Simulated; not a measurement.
Relaxing ZrP in the CsCl-type structure

Level of theory: DFT, PBE, scalar-relativistic, no spin polarisation; plane waves to 420 eV with PAW datasets, 10×10×10 k-mesh, Gaussian smearing of 0.05 eV; PAW files: the program's generated set soft_2.

The start was a prototype's sites filled with these elements. The Crystallography Open Database lists the compound in space group Fm-3m (rock salt), so this is a trial structure.

The first cell:

```
Zr P
1.0
     3.19053    0.00000    0.00000
     0.00000    3.19053    0.00000
     0.00000    0.00000    3.19053
Zr P
1 1
Direct
  0.00000 0.00000 0.00000
  0.50000 0.50000 0.50000
```

The runs in order:

```csv
run,level,k-mesh,kind,V (Å³/atom),P (GPa),E − E(final) (meV/atom),gap on the mesh (eV)
1,PBE,10×10×10,fixed cell,16.24,9.7,30.2,metal
2,PBE,10×10×10,fixed cell,17.29,0.1,0.0,metal
```

Cell and atoms are those of this level's equilibrium.

The final structure (symmetry read at 0.01 Å). It takes space group Pm-3m (No. 221, cubic). Conventional cell: a = 3.258 Å, b = 3.258 Å, c = 3.258 Å, α = 90.00°, β = 90.00°, γ = 90.00°. Zr (site symmetry m-3m) has 8 P at 2.82 Å as nearest neighbours. P (site symmetry m-3m) has 8 Zr at 2.82 Å as nearest neighbours. (Neighbours are counted to 15 % beyond the shortest distance.)

| atom | site | symmetry | x | y | z |
| --- | --- | --- | --- | --- | --- |
| Zr | 1a | m-3m | 0.0000 | 0.0000 | 0.0000 |
| P | 1b | m-3m | 0.5000 | 0.5000 | 0.5000 |

- At the final geometry the gap, band path included, is zero (metallic).
- The equation of state gives B0 = 135 GPa and B0′ = 3.9.
- Against the elements' standard states, run alike and uncorrected, the formation energy is -0.97 eV/atom.

**Reading the result.**

With 17 valence electrons in the calculation's cell and no magnetic order, the bands, two electrons each, can't all be full or empty: band theory demands a metal. (Only strong correlation, outside this picture, could make a Mott insulator of it.) A formal count (Zr⁴⁺, P³⁻) leaves 1 electron a formula unit beyond the anions' closed shells. It goes into the bands above the anion p states, which fits the metal found.

Spin polarisation wasn't tried.

Run times: 10 of the runs behind this (PBE single point; inputs of 2 atoms) took 0.72 to 7.2 s of wall time each (median 0.78 s), on 2 threads of Arm Neoverse V2. Launch command: `dft run input.yaml --threads 2 --pin off --max-ram 2662MiB --backend cpu --events-out ev --progress --plain --runs-dir out`. The hosts were shared with other jobs. The program was a development build.
